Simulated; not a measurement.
The calculation used an electronic-structure code, DFT PBE, scalar-relativistic, plane waves, PAW. All cells share a 420 eV cutoff and Γ-centred k meshes spaced at most about 0.3 Å⁻¹ (about 0.25 or finer for metals, 2π included). No spin polarisation in the final relaxations.

Temperature and zero-point effects are left out. All come from trial cells, and lower structures may exist.

Problem. Order these relaxed structures of SrTiC by energy, lowest first, with the energy over the lowest of them.
1.

Space group P4/mmm (No. 123). a = 3.103 Å, b = 3.103 Å, c = 5.599 Å, α = 90.00°, β = 90.00°, γ = 90.00°
```json
{"atom": "Sr", "site": "1c", "symmetry": "4/mmm", "x": "0.5000", "y": "0.5000", "z": "0.0000"}
{"atom": "Ti", "site": "1b", "symmetry": "4/mmm", "x": "0.0000", "y": "0.0000", "z": "0.5000"}
{"atom": "C", "site": "1d", "symmetry": "4/mmm", "x": "0.5000", "y": "0.5000", "z": "0.5000"}
```

2.

Space group P-6m2 (No. 187). a = 3.642 Å, b = 3.642 Å, c = 5.164 Å, α = 90.00°, β = 90.00°, γ = 120.00°
```csv
atom,site,symmetry,x,y,z
Sr,1a,-6m2,0.0000,0.0000,0.0000
Ti,1f,-6m2,0.6667,0.3333,0.5000
C,1d,-6m2,0.3333,0.6667,0.5000
```

Solution. 1 (0 meV/atom), 2 (94 meV/atom). Forms: 1 P4/mmm; 2 P-6m2. Counting C atoms around Sr and Ti (those within 1.25 times the shortest such distance or 1.15 times the sum of covalent radii, 1.27 where that leaves under three; the shortest distance is added where it exceeds 1.18 times the sum of covalent radii): cell 1 has Sr 2, Ti 4; cell 2 has Sr 6 from 3.3 Å, Ti 3. Even the lowest lies +0.08 eV/atom against the elements.

Cells relaxed within their symmetry can be saddle points. Some types were kept out of the candidates beforehand, so the set may lack a known form.

Cost: of two of the runs behind this (PBE cell relaxation; inputs of 3 atoms), the shorter took 25 s of wall time and the longer 54 s, on one thread of Intel Xeon Platinum 8488C (Sapphire Rapids). Launch command: `dft run input.yaml --threads 1 --pin off --max-ram 2560MiB --backend cpu --events-out ev --progress --plain --runs-dir out`. The hosts were shared with other jobs. The program was a development build.
